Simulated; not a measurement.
Method: DFT PBE, scalar-relativistic, plane waves, PAW. All cells share a 420 eV cutoff and Γ-centred k meshes spaced at most about 0.3 Å⁻¹ (about 0.25 or finer for metals, 2π included). No spin polarisation.

Energies over the elements count from the elements' standard structures at the same level (F₂ as a molecule), with no fitted energy shifts.

Temperature and zero-point effects are left out. Only the structures computed here compete, so a lower one can exist. These runs have no spin–orbit coupling, which can matter for Ta.

A search for TaF gave 6 distinct relaxed structures. Coordination counts F atoms around Ta (those within 1.25 times the shortest such distance or 1.15 times the sum of covalent radii, 1.27 where that leaves under three). Cells relaxed within their symmetry can be saddle points.

Q: What is the best candidate for TaF?

A: The one with space group C2/m (No. 12), reached from: ZrBr type (C2/m). It has a = 4.894 Å, b = 3.059 Å, c = 8.647 Å, β = 100.5°, 15.9 Å³/atom, no gap on the mesh. Around Ta lie 3 F at 2.21–2.24 Å, 6 Ta at 2.84–2.89 Å and 3 Ta at 3.06–3.23 Å; F is surrounded by 3 Ta at 2.21–2.24 Å. Its energy over the elements is −1.70 eV/atom. A negative formation energy is needed for stability but isn't enough: competing phases decide. An observed structure of this formula, if there is one, may be missing.

```xyz
4
Lattice="2.4468 -1.5296 0.0000 2.4468 1.5296 0.0000 -1.5798 0.0000 8.5013" Properties=species:S:1:pos:R:3 pbc="T T T"
Ta    3.8054    0.0000    1.1911
Ta   -0.4916    0.0000    7.3102
F     0.5821    0.0000    2.6381
F     2.7317    0.0000    5.8633
```

Q: How much higher is the Pm-3m structure with 14.0 Å³/atom and coordination Ta 8 (reached from: caesium chloride type (Pm-3m))?

A: 1.71 eV/atom. It has the caesium chloride type. It has no gap on its mesh.

Q: How much higher is the P6/mmm structure with 17.5 Å³/atom and coordination Ta 6 (reached from: CoSn type (P6/mmm))?

A: 1.73 eV/atom. It has no gap on its mesh.
